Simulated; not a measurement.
## SnI4: ¹¹⁹Sn Mössbauer parameters

Cell: a Materials Project structure (computed, not necessarily an observed phase) whose atoms were relaxed with PBE, the cell held.

```cif
data_SnI4
_symmetry_space_group_name_H-M 'Pa-3'
_symmetry_Int_Tables_number 205
_cell_length_a 12.6159
_cell_length_b 12.6159
_cell_length_c 12.6159
_cell_angle_alpha 90.000
_cell_angle_beta 90.000
_cell_angle_gamma 90.000
loop_
_atom_site_label
_atom_site_type_symbol
_atom_site_symmetry_multiplicity
_atom_site_Wyckoff_symbol
_atom_site_fract_x
_atom_site_fract_y
_atom_site_fract_z
Sn Sn 8 c 0.1317 0.1317 0.1317
I9 I 8 c 0.2553 0.2553 0.2553
I17 I 24 d 0.0145 0.0020 0.2566
```

One atom of each set is listed.

Level of theory: DFT, r2SCAN, plane waves and PAW, scalar-relativistic, 500 eV cutoff, Γ-centred 3×3×3 k-points, Fermi–Dirac smearing 0.02 eV.

Isomer shifts (against SnO₂) follow from the electron density at the nucleus, δ = α(ρ − ρ₀), with α = 0.093 mm s⁻¹ a₀³ and ρ₀ = 183072.84 a₀⁻³ from a line fitted to 8 measured compounds at this level of theory (rms miss 0.14 mm/s). ΔE_Q = ½eQV_zz(1 + η²/3)^½ with Q = -0.132 b for the 23.9 keV state.

Question: Where do the absorption lines lie?

Answer: Sn (8 atoms a cell): δ = 1.57, |ΔE_Q| = 0.05 mm/s, a doublet too narrow to resolve, seen as one line at 1.57 mm/s.

Without spin–orbit coupling the gradients at and beside I can be off by some per cent, at some sites by more. With these PAW files V_zz is typically within 2 to 3 % of all-electron values, but misses above 10 % occur on Sn.

Cost: a run of the calculation behind this (40 atoms in its input) took 1.9 min (wall time) on 4 threads of Intel Xeon 6975P-C (Granite Rapids), with a peak memory of 8.5 GiB. Command: `dft run input.yaml --threads 4 --pin off --max-ram 10240MiB --backend cpu --events-out ev --progress --plain --runs-dir out`. The host was shared with other jobs. The program was a development build.
